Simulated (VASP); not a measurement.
# AlN in VASP: further runs

Runs on AlN. Level: PBE+D3(BJ). Tasks: single point.

All numbers are computed with VASP 6.6.1; they aren't measurements. Logs are shortened: lines on timing, memory, paths and dates and some standing lists are left out, and cuts for length are marked.

### 1 Starting point

The cell holds a slab with vacuum, 2 atoms: a = 3.121 Å, b = 3.121 Å, c = 28.000 Å, α = 90.00°, β = 90.00°, γ = 120.00°.

The cell was built by a generator and needn't be a form met in nature.

### 2 Single point, PBE+D3(BJ)

INCAR reads:

```
PREC     = Accurate       # precision mode
ENCUT    = 520            # plane-wave cutoff, eV
EDIFF    = 1E-7           # SCF threshold, eV
ISMEAR   = 0              # smearing method
SIGMA    = 0.02           # smearing width, eV
LREAL    = F              # projectors in reciprocal space
LASPH    = T              # aspherical terms in the spheres
NELM     = 100            # most SCF steps
ALGO     = Normal         # electronic algorithm
ISIF     = 2              # what is computed and relaxed
LWAVE    = F              # write WAVECAR
LCHARG   = F              # write CHGCAR
LDIPOL   = T            
IDIPOL   = 3            
DIPOL    = 0.5 0.5 0.500
GGA      = PE             # functional
IVDW     = 12             # dispersion correction
NBANDS   = 11             # bands
```

KPOINTS reads:

```
regular mesh
0
Gamma
  9 9 1
```

POSCAR reads:

```
AlN
1.0
    3.1214342925      0.0000000000      0.0000000000
   -1.5607171463      2.7032413935      0.0000000000
    0.0000000000      0.0000000000     28.0000000000
Al N
1 1
Direct
    0.3333333333      0.6666666667      0.5000000000
    0.6666666667      0.3333333333      0.5000000000
```

Potentials or basis: VASP PAW PBE potentials, release 64 (Al, N).

Command:

```bash
$ cat potpaw_PBE.64/Al/POTCAR potpaw_PBE.64/N/POTCAR > POTCAR
$ mpirun -np 1 vasp_std > vasp.out
```

OUTCAR:

```text
PREC = Accurate
   ENCUT = 520
   EDIFF = 1E-7
   ISMEAR = 0
   LREAL = F
   LASPH = T
   NELM = 100
   ISIF = 2
   GGA = PE
   IVDW = 12
 IVDW          = 12

 ion  position               nearest neighbor table
   1  0.333  0.667  0.500-   2 1.80   2 1.80   2 1.80
   2  0.667  0.333  0.500-   1 1.80   1 1.80   1 1.80

  LATTYP: Found a hexagonal cell.
 ALAT       =     3.1214342925
 C/A-ratio  =     8.9702352753

  Lattice vectors:

 A1 = (   3.1214342925,   0.0000000000,   0.0000000000)
 A2 = (  -1.5607171463,   2.7032413935,   0.0000000000)
 A3 = (   0.0000000000,   0.0000000000,  28.0000000000)

Analysis of symmetry for initial positions (statically):
=====================================================================
 Subroutine PRICEL returns:
 Original cell was already a primitive cell.

 Routine SETGRP: Setting up the symmetry group for a
 hexagonal supercell.

 Subroutine GETGRP returns: Found 12 space group operations
 (whereof 12 operations were pure point group operations)
 out of a pool of 24 trial point group operations.

The static configuration has the point symmetry D_3h.

Analysis of symmetry for dynamics (positions and initial velocities):
=====================================================================
 Subroutine PRICEL returns:
 Original cell was already a primitive cell.

 Routine SETGRP: Setting up the symmetry group for a
 hexagonal supercell.

 Subroutine GETGRP returns: Found 12 space group operations
 (whereof 12 operations were pure point group operations)
 out of a pool of 24 trial point group operations.

The dynamic configuration has the point symmetry D_3h.

 Subroutine INISYM returns: Found 12 space group operations
 (whereof 12 operations are pure point group operations),
 and found     1 'primitive' translations

----------------------------------------------------------------------------------------

                                     Primitive cell

  volume of cell :     236.2637

  direct lattice vectors                    reciprocal lattice vectors
     3.121434293  0.000000000  0.000000000     0.320365546  0.184963134  0.000000000
    -1.560717146  2.703241393  0.000000000     0.000000000  0.369926268  0.000000000
     0.000000000  0.000000000 28.000000000     0.000000000  0.000000000  0.035714286

  length of vectors
     3.121434293  3.121434292 28.000000000     0.369926268  0.369926268  0.035714286

  position of ions in fractional coordinates (direct lattice)
     0.333333333  0.666666667  0.500000000
     0.666666667  0.333333333  0.500000000

  ion indices of the primitive-cell ions
   primitive index   ion index
                 1           1
                 2           2

----------------------------------------------------------------------------------------

 KPOINTS: regular mesh

Automatic generation of k-mesh.
 Grid dimensions read from file:
 generate k-points for:    9    9    1

 Generating k-lattice:

  Cartesian coordinates                     Fractional coordinates (reciprocal lattice)
     0.035596172  0.020551459  0.000000000     0.111111111  0.000000000  0.000000000
     0.000000000  0.041102919  0.000000000     0.000000000  0.111111111  0.000000000
     0.000000000  0.000000000  0.035714286     0.000000000  0.000000000  1.000000000

  Length of vectors
     0.041102919  0.041102919  0.035714286

  Shift w.r.t. Gamma in fractional coordinates (k-lattice)
     0.000000000  0.000000000  0.000000000

 Subroutine IBZKPT returns following result:
 ===========================================

 Found     12 irreducible k-points:

 Following reciprocal coordinates:
            Coordinates               Weight
  0.000000  0.000000  0.000000      1.000000
  0.111111  0.000000  0.000000      6.000000
  0.222222  0.000000  0.000000      6.000000
  0.333333  0.000000  0.000000      6.000000
  0.444444  0.000000  0.000000      6.000000
  0.111111  0.111111  0.000000      6.000000
  0.222222  0.111111  0.000000     12.000000
  0.333333  0.111111  0.000000     12.000000
  0.444444  0.111111  0.000000      6.000000
  0.222222  0.222222  0.000000      6.000000
  0.333333  0.222222  0.000000     12.000000
  0.333333  0.333333  0.000000      2.000000
   k-points           NKPTS =     12   k-points in BZ     NKDIM =     12   number of bands    NBANDS=     11
   number of dos      NEDOS =    301   number of ions     NIONS =      2
   total plane-waves  NPLWV = 120960
   dimension x,y,z NGX =    24 NGY =   24 NGZ =  210
   dimension x,y,z NGXF=    48 NGYF=   48 NGZF=  420
   ions per type =               1   1
   NGX,Y,Z   is equivalent  to a cutoff of  12.78, 12.78, 12.47 a.u.
   NGXF,Y,Z  is equivalent  to a cutoff of  25.56, 25.56, 24.94 a.u.
 SYSTEM =  unknown system
   PREC   = accura    normal or accurate (medium, high low for compatibility)
   ISTART =      0    job   : 0-new  1-cont  2-samecut
   ICHARG =      2    charge: 1-file 2-atom 10-const
   ISPIN  =      1    spin polarized calculation?
   LNONCOLLINEAR =      F non collinear calculations
   LSORBIT =      F    spin-orbit coupling
   LASPH  =      T    aspherical Exc in radial PAW
   ENCUT  =  520.0 eV  38.22 Ry    6.18 a.u.   5.80  5.80 52.06*2*pi/ulx,y,z
   NELM   =    100;   NELMIN=  2; NELMDL= -5     # of ELM steps
   EDIFF  = 0.1E-06   stopping-criterion for ELM
   LREAL  =      F    real-space projection
   EDIFFG = 0.1E-05   stopping-criterion for IOM
   NSW    =      0    number of steps for IOM
   IBRION =     -1    ionic relax: 0-MD 1-quasi-New 2-CG
   NFREE  =      0    steps in history (QN), initial steepest desc. (CG)
   ISIF   =      2    stress and relaxation
   ISYM   =      2    0-nonsym 1-usesym 2-fastsym
   POTIM  = 0.5000    time-step for ionic-motion
   TEBEG  =    0.0;   TEEND  =   0.0 temperature during run
   PSTRESS=    0.0 pullay stress
   NELECT =       8.0000    total number of electrons
   NUPDOWN=      -1.0000    fix difference up-down
   EMIN   =  10.00;   EMAX   =-10.00  energy-range for DOS
   EFERMI =   0.00;   METHOD = LEGACY
   ISMEAR =     0;   SIGMA  =   0.02  broadening in eV -4-tet -1-fermi 0-gaus
   EFERMI_NEDOS =   21; number of points for ismear=-14 and -15
   IALGO  =     38    algorithm
   IMIX   =      4    mixing-type and parameters
     AMIX     =   0.40;   BMIX     =  1.00
     AMIX_MAG =   1.60;   BMIX_MAG =  1.00
  volume/ion in A,a.u.               =     118.13       797.19
  Fermi-wavevector in a.u.,A,eV,Ry     =   0.529630  1.000855  3.816540  0.280508
  Thomas-Fermi vector in A             =   1.551816
   LORBIT       =      0    0 simple, 1 ext, 2 COOP (PROOUT), +10 PAW based schemes
   GGA     = PE    functional components
   LHFCALC =     F    Hartree Fock is set to
   AEXX    =    0.0000 exact exchange contribution
   IVDW    =    12    specifies the selected vdW correction
   LEPSILON=     F    determine dielectric tensor
   LRPA    =     F    only Hartree local field effects (RPA)
 non-spin polarized calculation
 Gauss-broadening in eV      SIGMA  =   0.02
  energy-cutoff  :      520.00
  volume of cell :      236.26
 maximum number of plane-waves:      6396
 NGX is ok and might be reduce to    24
   NGX = 11   NGY = 11   NGZ =105

 dipolmoment           0.000000      0.000000      0.000000 electrons x Angstroem

 number of electron       7.9999998 magnetization

 dipolmoment           0.000000      0.000000     -0.000000 electrons x Angstroem

 Free energy of the ion-electron system (eV)
  ---------------------------------------------------
  ext. energy  EPLUGINS =         0.00000000
  ---------------------------------------------------
  free energy    TOTEN  =       -13.86846296 eV

  energy without entropy =      -13.86846296  energy(sigma->0) =      -13.86846296

 E-fermi :  -4.2100     XC(G=0):  -1.4996

 val. band max:       -4.3097000087   @ k =   0.3333   0.3333   0.0000
 cond. band min:      -1.3886111532   @ k =   0.0000   0.0000   0.0000
 fundamental gap:      2.9210888555
 Fermi energy:        -4.2099564831

 k-point     1 :       0.0000    0.0000    0.0000
  band No.  band energies     occupation
      1     -18.0068      2.00000
      2      -6.5765      2.00000
      3      -5.0197      2.00000
      4      -5.0197      2.00000
      5      -1.3886      0.00000
      6       0.5611      0.00000
      7       1.0017      0.00000
      8       1.3465      0.00000
      9       1.3830      0.00000
     10       2.1956      0.00000
     11       2.3003      0.00000

 k-point     2 :       0.1111    0.0000    0.0000
  band No.  band energies     occupation
      1     -17.8749      2.00000
      2      -6.4079      2.00000
      3      -5.6626      2.00000
      4      -5.1167      2.00000
      5      -0.9555      0.00000
      6       0.7608      0.00000
      7       1.2638      0.00000
      8       1.6199      0.00000
      9       1.6299      0.00000
     10       2.4877      0.00000
     11       2.5079      0.00000

 k-point     3 :       0.2222    0.0000    0.0000
  band No.  band energies     occupation
      1     -17.5124      2.00000
      2      -6.9668      2.00000
      3      -5.9308      2.00000
      4      -5.3480      2.00000
      5      -0.0458      0.00000
      6       1.2571      0.00000
      7       2.0321      0.00000
      8       2.3104      0.00000
      9       2.4158      0.00000
     10       3.0727      0.00000
     11       3.2727      0.00000
[... 99 lines left out ...]
 k-point    11 :       0.3333    0.2222    0.0000
  band No.  band energies     occupation
      1     -16.5204      2.00000
      2      -8.5974      2.00000
      3      -7.0784      2.00000
      4      -4.4705      2.00000
      5       1.5090      0.00000
      6       3.1121      0.00000
      7       4.4522      0.00000
      8       4.6782      0.00000
      9       5.7981      0.00000
     10       5.8543      0.00000
     11       6.0643      0.00000

 k-point    12 :       0.3333    0.3333    0.0000
  band No.  band energies     occupation
      1     -16.4203      2.00000
      2      -8.1456      2.00000
      3      -7.9220      2.00000
      4      -4.3097      2.00000
      5       1.7258      0.00000
      6       3.8072      0.00000
      7       4.0036      0.00000
      8       4.8655      0.00000
      9       6.3404      0.00000
     10       7.1854      0.00000
     11       7.6578      0.00000

------------------------ aborting loop because EDIFF is reached ----------------------------------------

 vacuum level on the upper side and lower side of the slab       (xc-potential included)        -0.014        -0.014

 Edisp (eV)   -0.18490

 E8    (eV) :    -0.0761

  FORCE on cell =-STRESS in cart. coord.  units (eV):
  Direction    XX          YY          ZZ          XY          YZ          ZX
  --------------------------------------------------------------------------------------
  -------------------------------------------------------------------------------------
  Total      -0.02776    -0.02776    -0.01148     0.00000     0.00000    -0.00000
  in kB      -0.18827    -0.18827    -0.07782     0.00000     0.00000    -0.00000
  external pressure =       -0.15 kB  Pullay stress =        0.00 kB

 VOLUME and BASIS-vectors are now :
 -----------------------------------------------------------------------------
  energy-cutoff  :      520.00
  volume of cell :      236.26
      direct lattice vectors                 reciprocal lattice vectors
     3.121434293  0.000000000  0.000000000     0.320365546  0.184963134  0.000000000
    -1.560717146  2.703241393  0.000000000     0.000000000  0.369926268  0.000000000
     0.000000000  0.000000000 28.000000000     0.000000000  0.000000000  0.035714286

 POSITION                                       TOTAL-FORCE (eV/Angst)
 -----------------------------------------------------------------------------------
     -0.00000      1.80216     14.00000        -0.000000      0.000000      0.000000
      1.56072      0.90108     14.00000         0.000000      0.000000      0.000000
 -----------------------------------------------------------------------------------
    total drift:                               -0.000001      0.000001      0.000000

  FREE ENERGIE OF THE ION-ELECTRON SYSTEM (eV)
  ---------------------------------------------------
  free  energy   TOTEN  =       -14.0533655208 eV

  energy  without entropy=      -14.0533655208  energy(sigma->0) =      -14.05336552

 vacuum level on the upper side and lower side of the slab         0.989         0.989
```

Wall time 67 s (1 thread of Intel Xeon Platinum 8488C (Sapphire Rapids), shared host); peak memory 0.34 GiB.

What came out:

```
Free energy                : -14.0534 eV
Band gap on the k mesh     : 2.92 eV, indirect (least direct gap 3.63 eV)
Dispersion energy per atom : -0.092 eV
```

Expect the measured gap to be larger: semilocal functionals such as PBE lack the derivative discontinuity.

### 3 Single point, PBE+D3(BJ)

INCAR reads:

```
SYSTEM = AlN
ALGO = Normal ; DIPOL = 0.5 0.5 0.500
EDIFF = 1E-6 ; ENCUT = 520
GGA = PE ; IDIPOL = 3
ISIF = 2 ; ISMEAR = 0
IVDW = 12 ; LASPH = .True.
LCHARG = .False. ; LDIPOL = .True.
LREAL = .False. ; LWAVE = .False.
NBANDS = 11 ; NELM = 100
PREC = Accurate ; SIGMA = 0.02
```

KPOINTS reads:

```
k-points
0
Gamma
  9 9 1
  0 0 0
```

POSCAR reads:

```
AlN
1.0
    3.1214342925      0.0000000000      0.0000000000
   -1.5607171463      2.7032413935      0.0000000000
    0.0000000000      0.0000000000     28.0000000000
Al N
1 1
Direct
    0.3333333333      0.6666666667      0.5000004022
    0.6666666667      0.3333333333      0.4999995978
```

Potentials or basis: VASP PAW PBE potentials, release 64 (Al, N).

Command:

```bash
$ cat potpaw_PBE.64/Al/POTCAR potpaw_PBE.64/N/POTCAR > POTCAR
$ mpirun -np 1 vasp_std > vasp.out
```

Wall time 52 s (1 thread of Intel Xeon Platinum 8488C (Sapphire Rapids), shared host); peak memory 0.34 GiB.

The run converged. Its results:

* Free energy: -14.0534 eV
* Band gap on the k mesh: 2.92 eV, indirect (least direct gap 3.63 eV)
* Dispersion energy per atom: -0.092 eV

Levels at points of the mesh, in eV from the valence-band top:
```tsv
k point	band 1	band 2	band 3	band 4	band 5	band 6	band 7	band 8
(0.00, 0.00, 0.00)	-13.70	-2.27	-0.71	-0.71	2.92	4.87	5.29	5.65
```

(Part 1 of 2 ends here.)
